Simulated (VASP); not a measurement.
# Ga2AsP (R3m) in VASP: settings compared

The runs below take Ga2AsP through single point, with PBE, LDA.

All numbers are computed with VASP 6.6.1; they aren't measurements. Logs are shortened: lines on timing, memory, paths and dates and some standing lists are left out, and cuts for length are marked.

### Step 1. The crystal as given

It takes space group R3m (No. 160, trigonal). The conventional cell has a = 3.930 Å, b = 3.930 Å, c = 19.260 Å, α = 90.00°, β = 90.00°, γ = 120.00°. P (site symmetry 3m) is surrounded by 4 Ga at 2.36 to 2.39 Å. As (site symmetry 3m) has 4 Ga at 2.42 to 2.45 Å as nearest neighbours. Ga (site symmetry 3m) has 3 P at 2.39 Å and 1 As at 2.45 Å as nearest neighbours. Around Ga (site symmetry 3m) lie 1 P at 2.36 Å and 3 As at 2.42 Å.

The cell was built by a generator and needn't be a form met in nature.

### Step 2. Single point, PBE

File INCAR:

```
SYSTEM = Ga2AsP
ALGO     = Fast           ! electronic algorithm
EDIFF    = 1E-6           ! SCF threshold, eV
ENCUT    = 520            ! plane-wave cutoff, eV
GGA      = PE             ! functional
ISIF     = 2              ! what is computed and relaxed
ISMEAR   = 0              ! smearing method
LASPH    = .True.         ! aspherical terms in the spheres
LCHARG   = .False.        ! write CHGCAR
LREAL    = .False.        ! projectors in reciprocal space
LWAVE    = .False.        ! write WAVECAR
NBANDS   = 26             ! bands
NELM     = 100            ! most SCF steps
PREC     = Accurate       ! precision mode
SIGMA    = 0.01           ! smearing width, eV
```

File KPOINTS:

```
k-points
0
Gamma
  8 8 8
  0 0 0
```

File POSCAR:

```
Ga2AsP
1.0
    1.9649260703      1.1344505956      6.4199613415
   -1.9649260703      1.1344505956      6.4199613415
    0.0000000000     -2.2689011913      6.4199613415
P As Ga
1 1 2
Direct
   -0.0000505146     -0.0000505146     -0.0000505146
    0.5001237222      0.5001237222      0.5001237222
    0.6273892173      0.6273892173      0.6273892173
    0.1225375751      0.1225375751      0.1225375751
```

Potentials or basis: VASP PAW PBE potentials, release 64 (P, As, Ga_d).

On the command line:

```
$ cat potpaw_PBE.64/P/POTCAR potpaw_PBE.64/As/POTCAR potpaw_PBE.64/Ga_d/POTCAR > POTCAR
$ mpirun -np 1 vasp_std > vasp.out
```

OUTCAR:

```text
SYSTEM = Ga2AsP
   EDIFF = 1E-6
   ENCUT = 520
   GGA = PE
   ISIF = 2
   ISMEAR = 0
   LASPH = .True.
   LREAL = .False.
   NELM = 100
   PREC = Accurate

 ion  position               nearest neighbor table
   1  1.000  1.000  1.000-   4 2.36   3 2.39   3 2.39   3 2.39
   2  0.500  0.500  0.500-   4 2.42   4 2.42   4 2.42   3 2.45
   3  0.627  0.627  0.627-   1 2.39   1 2.39   1 2.39   2 2.45
   4  0.123  0.123  0.123-   1 2.36   2 2.42   2 2.42   2 2.42

  LATTYP: Found a trigonal (rhomboedric) cell.
 ALAT       =     6.8090980491
 COS(alpha) =     0.8334505321

  Lattice vectors:

 A1 = (   1.9649260703,   1.1344505956,   6.4199613415)
 A2 = (  -1.9649260703,   1.1344505956,   6.4199613415)
 A3 = (   0.0000000000,  -2.2689011913,   6.4199613415)

Analysis of symmetry for initial positions (statically):
=====================================================================
 Subroutine PRICEL returns:
 Original cell was already a primitive cell.

 Routine SETGRP: Setting up the symmetry group for a
 trigonal (rhombohedral) supercell.

 Subroutine GETGRP returns: Found  6 space group operations
 (whereof  6 operations were pure point group operations)
 out of a pool of 12 trial point group operations.

The static configuration has the point symmetry C_3v.

Analysis of symmetry for dynamics (positions and initial velocities):
=====================================================================
 Subroutine PRICEL returns:
 Original cell was already a primitive cell.

 Routine SETGRP: Setting up the symmetry group for a
 trigonal (rhombohedral) supercell.

 Subroutine GETGRP returns: Found  6 space group operations
 (whereof  6 operations were pure point group operations)
 out of a pool of 12 trial point group operations.

The dynamic configuration has the point symmetry C_3v.

 Subroutine INISYM returns: Found  6 space group operations
 (whereof  6 operations are pure point group operations),
 and found     1 'primitive' translations

----------------------------------------------------------------------------------------

                                     Primitive cell

  volume of cell :      85.8649

  direct lattice vectors                    reciprocal lattice vectors
     1.964926070  1.134450596  6.419961341     0.254462500  0.146913993  0.051921393
    -1.964926070  1.134450596  6.419961341    -0.254462500  0.146913993  0.051921393
     0.000000000 -2.268901191  6.419961341     0.000000000 -0.293827986  0.051921393

  length of vectors
     6.809098049  6.809098049  6.809098049     0.298380154  0.298380154  0.298380154

  position of ions in fractional coordinates (direct lattice)
     0.999949485  0.999949485  0.999949485
     0.500123722  0.500123722  0.500123722
     0.627389217  0.627389217  0.627389217
     0.122537575  0.122537575  0.122537575

  ion indices of the primitive-cell ions
   primitive index   ion index
                 1           1
                 2           2
                 3           3
                 4           4

----------------------------------------------------------------------------------------

 KPOINTS: k-points

Automatic generation of k-mesh.
 Grid dimensions read from file:
 generate k-points for:    8    8    8

 Generating k-lattice:

  Cartesian coordinates                     Fractional coordinates (reciprocal lattice)
     0.031807812  0.018364249  0.006490174     0.125000000  0.000000000  0.000000000
    -0.031807812  0.018364249  0.006490174     0.000000000  0.125000000  0.000000000
     0.000000000 -0.036728498  0.006490174     0.000000000  0.000000000  0.125000000

  Length of vectors
     0.037297519  0.037297519  0.037297519

  Shift w.r.t. Gamma in fractional coordinates (k-lattice)
     0.000000000  0.000000000  0.000000000

 Subroutine IBZKPT returns following result:
 ===========================================

 Found     65 irreducible k-points:

 Following reciprocal coordinates:
            Coordinates               Weight
  0.000000  0.000000  0.000000      1.000000
  0.125000  0.000000 -0.000000      6.000000
  0.250000  0.000000 -0.000000      6.000000
  0.375000  0.000000 -0.000000      6.000000
  0.500000  0.000000 -0.000000      3.000000
  0.125000  0.125000 -0.000000      6.000000
[... 16 lines left out ...]
  0.250000  0.125000  0.125000      6.000000
  0.375000  0.125000  0.125000      6.000000
 [... further k-points ...]
   k-points           NKPTS =     65   k-points in BZ     NKDIM =     65   number of bands    NBANDS=     26
   number of dos      NEDOS =    301   number of ions     NIONS =      4
   total plane-waves  NPLWV = 157464
   dimension x,y,z NGX =    54 NGY =   54 NGZ =   54
   dimension x,y,z NGXF=   108 NGYF=  108 NGZF=  108
   ions per type =               1   1   2
   NGX,Y,Z   is equivalent  to a cutoff of  13.18, 13.18, 13.18 a.u.
   NGXF,Y,Z  is equivalent  to a cutoff of  26.37, 26.37, 26.37 a.u.
 SYSTEM =  Ga2AsP
   PREC   = accura    normal or accurate (medium, high low for compatibility)
   ISTART =      0    job   : 0-new  1-cont  2-samecut
   ICHARG =      2    charge: 1-file 2-atom 10-const
   ISPIN  =      1    spin polarized calculation?
   LNONCOLLINEAR =      F non collinear calculations
   LSORBIT =      F    spin-orbit coupling
   LASPH  =      T    aspherical Exc in radial PAW
   ENCUT  =  520.0 eV  38.22 Ry    6.18 a.u.  12.66 12.66 12.66*2*pi/ulx,y,z
   NELM   =    100;   NELMIN=  2; NELMDL= -5     # of ELM steps
   EDIFF  = 0.1E-05   stopping-criterion for ELM
   LREAL  =      F    real-space projection
   EDIFFG = 0.1E-04   stopping-criterion for IOM
   NSW    =      0    number of steps for IOM
   IBRION =     -1    ionic relax: 0-MD 1-quasi-New 2-CG
   NFREE  =      0    steps in history (QN), initial steepest desc. (CG)
   ISIF   =      2    stress and relaxation
   ISYM   =      2    0-nonsym 1-usesym 2-fastsym
   POTIM  = 0.5000    time-step for ionic-motion
   TEBEG  =    0.0;   TEEND  =   0.0 temperature during run
   PSTRESS=    0.0 pullay stress
   NELECT =      36.0000    total number of electrons
   NUPDOWN=      -1.0000    fix difference up-down
   EMIN   =  10.00;   EMAX   =-10.00  energy-range for DOS
   EFERMI =   0.00;   METHOD = LEGACY
   ISMEAR =     0;   SIGMA  =   0.01  broadening in eV -4-tet -1-fermi 0-gaus
   EFERMI_NEDOS =   21; number of points for ismear=-14 and -15
   IALGO  =     68    algorithm
   IMIX   =      4    mixing-type and parameters
     AMIX     =   0.40;   BMIX     =  1.00
     AMIX_MAG =   1.60;   BMIX_MAG =  1.00
  volume/ion in A,a.u.               =      21.47       144.86
  Fermi-wavevector in a.u.,A,eV,Ry     =   1.225285  2.315453 20.426750  1.501324
  Thomas-Fermi vector in A             =   2.360329
   LORBIT       =      0    0 simple, 1 ext, 2 COOP (PROOUT), +10 PAW based schemes
   GGA     = PE    functional components
   LHFCALC =     F    Hartree Fock is set to
   AEXX    =    0.0000 exact exchange contribution
   IVDW    =     0    specifies the selected vdW correction
   LEPSILON=     F    determine dielectric tensor
   LRPA    =     F    only Hartree local field effects (RPA)
 non-spin polarized calculation
 RMM-DIIS sequential band-by-band and
 Gauss-broadening in eV      SIGMA  =   0.01
  energy-cutoff  :      520.00
  volume of cell :       85.86
 maximum number of plane-waves:      2346
 NGX is ok and might be reduce to    54
   NGX = 25   NGY = 25   NGZ = 25

 number of electron      36.0000000 magnetization

 Free energy of the ion-electron system (eV)
  ---------------------------------------------------
  ext. energy  EPLUGINS =         0.00000000
  ---------------------------------------------------
  free energy    TOTEN  =       -17.32905473 eV

  energy without entropy =      -17.32905473  energy(sigma->0) =      -17.32905473

 E-fermi :   4.3930     XC(G=0):  -9.6949

 val. band max:        4.3364844880   @ k =   0.0000   0.0000   0.0000
 cond. band min:       5.3287639483   @ k =   0.0000   0.0000   0.0000
 fundamental gap:      0.9922794602
 Fermi energy:         4.3929930244

 k-point     1 :       0.0000    0.0000    0.0000
  band No.  band energies     occupation
      1     -10.5578      2.00000
      2     -10.4942      2.00000
      3     -10.4942      2.00000
      4     -10.4237      2.00000
      5     -10.4237      2.00000
      6     -10.3976      2.00000
[... 18 lines left out ...]
     25       8.9666      0.00000
     26      12.2482      0.00000

 k-point     2 :       0.1250    0.0000   -0.0000
  band No.  band energies     occupation
      1     -10.5578      2.00000
      2     -10.5004      2.00000
      3     -10.4895      2.00000
      4     -10.4259      2.00000
      5     -10.4223      2.00000
      6     -10.3977      2.00000
[... 18 lines left out ...]
     25       9.5098      0.00000
     26      12.5848      0.00000

 k-point     3 :       0.2500    0.0000   -0.0000
  band No.  band energies     occupation
      1     -10.5622      2.00000
      2     -10.5117      2.00000
      3     -10.4791      2.00000
      4     -10.4306      2.00000
      5     -10.4183      2.00000
      6     -10.4052      2.00000
[... 18 lines left out ...]
     25      10.7697      0.00000
     26      11.7189      0.00000

 k-point     4 :       0.3750    0.0000   -0.0000
  band No.  band energies     occupation
      1     -10.5723      2.00000
      2     -10.5192      2.00000
      3     -10.4702      2.00000
      4     -10.4354      2.00000
      5     -10.4144      2.00000
      6     -10.4128      2.00000
[... 18 lines left out ...]
     25      11.6281      0.00000
     26      11.6859      0.00000

 k-point     5 :       0.5000    0.0000   -0.0000
  band No.  band energies     occupation
      1     -10.5775      2.00000
      2     -10.5220      2.00000
      3     -10.4671      2.00000
      4     -10.4378      2.00000
      5     -10.4170      2.00000
      6     -10.4099      2.00000
[... 18 lines left out ...]
     25      11.0653      0.00000
     26      11.4306      0.00000

 k-point     6 :       0.1250    0.1250   -0.0000
  band No.  band energies     occupation
      1     -10.5577      2.00000
      2     -10.5001      2.00000
      3     -10.4897      2.00000
      4     -10.4256      2.00000
      5     -10.4225      2.00000
      6     -10.3980      2.00000
[... 427 lines left out ...]
 k-point    21 :       0.5000    0.5000   -0.0000
  band No.  band energies     occupation
      1     -10.5834      2.00000
      2     -10.5270      2.00000
      3     -10.4696      2.00000
      4     -10.4417      2.00000
      5     -10.4108      2.00000
      6     -10.4082      2.00000
[... 18 lines left out ...]
     25      14.4554      0.00000
     26      14.6897      0.00000

 k-point    22 :       0.1250    0.1250    0.1250
  band No.  band energies     occupation
      1     -10.5567      2.00000
      2     -10.4940      2.00000
      3     -10.4940      2.00000
      4     -10.4233      2.00000
      5     -10.4233      2.00000
      6     -10.3995      2.00000
[... 18 lines left out ...]
     25       8.9914      0.00000
     26      12.3435      0.00000

 k-point    23 :       0.2500    0.1250    0.1250
  band No.  band energies     occupation
      1     -10.5563      2.00000
      2     -10.5007      2.00000
      3     -10.4890      2.00000
      4     -10.4260      2.00000
      5     -10.4217      2.00000
      6     -10.4000      2.00000
[... 18 lines left out ...]
     25       9.4677      0.00000
     26      12.2670      0.00000

 k-point    24 :       0.3750    0.1250    0.1250
  band No.  band energies     occupation
      1     -10.5612      2.00000
      2     -10.5128      2.00000
      3     -10.4784      2.00000
      4     -10.4314      2.00000
      5     -10.4179      2.00000
      6     -10.4057      2.00000
[... 18 lines left out ...]
     25      10.5924      0.00000
     26      11.1429      0.00000

 [... further k-points ...]
[... 5 lines left out ...]
  --------------------------------------------------------------------------------------
  -------------------------------------------------------------------------------------
  Total        1.5365958      1.5365958      1.5339265     -0.0000000     -0.0000000      0.0000000
  in kB       28.6717875     28.6717875     28.6219802     -0.0000000     -0.0000000      0.0000000
  external PRESSURE =      28.6551851 kB  Pullay stress =       0.0000000 kB

 VOLUME and BASIS-vectors are now :
 -----------------------------------------------------------------------------
  energy-cutoff  :      520.00
  volume of cell :       85.86
      direct lattice vectors                 reciprocal lattice vectors
     1.964926070  1.134450596  6.419961341     0.254462500  0.146913993  0.051921393
    -1.964926070  1.134450596  6.419961341    -0.254462500  0.146913993  0.051921393
     0.000000000 -2.268901191  6.419961341     0.000000000 -0.293827986  0.051921393

 POSITION                                       TOTAL-FORCE (eV/Angst)
 -----------------------------------------------------------------------------------
      0.00000     -0.00000     19.25891         0.000000      0.000000     -0.015841
      0.00000     -0.00000      9.63232         0.000000     -0.000000      0.023493
      0.00000     -0.00000     12.08344         0.000000     -0.000000      0.057711
      0.00000     -0.00000      2.36006         0.000000      0.000000     -0.065363
 -----------------------------------------------------------------------------------
    total drift:                                0.000000      0.000000      0.000036

  FREE ENERGIE OF THE ION-ELECTRON SYSTEM (eV)
  ---------------------------------------------------
  free  energy   TOTEN  =       -17.3290547253 eV

  energy  without entropy=      -17.3290547253  energy(sigma->0) =      -17.32905473
```

It took 5.7 min on 1 thread of Intel Xeon Platinum 8488C (Sapphire Rapids), shared host; peak memory 0.48 GiB.

Results:

```
Free energy            : -17.3291 eV
Pressure               : 2.9 GPa
Largest force          : 0.065 eV/Å
Band gap on the k mesh : 0.99 eV, direct
```

Forces in eV/Å, atoms in the order of the input:
```
P    0.000  0.000 -0.016
As   0.000  0.000  0.023
Ga   0.000  0.000  0.058
Ga   0.000  0.000 -0.065
```

Levels at points of the mesh, in eV from the valence-band top:
```
           k point  band 16  band 17  band 18  band 19  band 20  band 21
(0.00, 0.00, 0.00)    -0.11     0.00     0.00     0.99     1.26     3.67
(0.50, 0.00, 0.00)    -3.25    -2.34    -1.89     2.02     2.47     4.68
(0.50, 0.50, 0.00)    -2.77    -1.21    -1.18     1.19     1.46     1.68
(0.50, 0.50, 0.50)    -1.06    -0.45    -0.45     1.46     1.94     4.34
```

(Part 1 of 2 ends here.)
